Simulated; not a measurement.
System: PbIBr (parent space group No. 62, strained and rattled), 12 atoms in the cell.

Method: PBE, all-electron LAPW, point nucleus (development build).

k-mesh 3×1×1 Γ-centred; Fermi–Dirac smearing of 0.15 eV; no spin polarisation; no spin–orbit coupling.

```xyz
12
Lattice="-0.0338 -4.4088 0.0517 -8.6733 -0.0669 0.1340 0.1628 0.1244 -10.5996" Properties=species:S:1:pos:R:3 pbc="T T T"
Pb   -1.4274   -2.5041  -10.0560
Pb   -3.9238   -0.3926   -6.8203
Pb   -8.3792   -0.4574   -4.7725
Pb   -5.8018   -2.7847   -1.4216
I    -2.6959   -0.5369   -1.2874
I    -7.0754   -2.6384   -6.4323
I    -2.6239   -2.5848   -5.0004
I    -6.9726   -0.3627  -10.2950
Br   -8.4386   -2.7378   -2.5463
Br   -5.6760   -0.4121   -3.6347
Br   -3.9434   -2.6108   -8.9383
Br   -1.2138   -0.3927   -7.8971
```

Is the cell under compression or tension, and by how much?

The pressure is 3.50 GPa, so at these settings the cell is compressed and would expand.

Which atom feels the largest force? Give all forces.

Pb1, 1.109 eV/Å.

| atom | Fx (eV/Å) | Fy (eV/Å) | Fz (eV/Å) |
| --- | --- | --- | --- |
| Pb1 | 1.076 | -0.272 | -0.011 |
| Pb2 | -0.201 | 0.026 | 0.123 |
| Pb3 | -0.217 | 0.058 | 0.286 |
| Pb4 | 0.171 | 0.174 | -0.050 |
| I5 | -0.412 | 0.236 | -0.601 |
| I6 | 0.521 | -0.202 | -0.666 |
| I7 | -0.020 | -0.031 | 0.339 |
| I8 | -0.114 | -0.021 | 0.472 |
| Br9 | -0.200 | 0.248 | 0.173 |
| Br10 | 0.233 | -0.306 | -0.196 |
| Br11 | -0.798 | -0.005 | 0.004 |
| Br12 | -0.039 | 0.094 | 0.128 |

The k-mesh is coarse, so these values belong to this mesh and can lie far from the converged ones. Spin–orbit coupling is left out, which matters for 6p elements such as Tl, Pb and Bi.
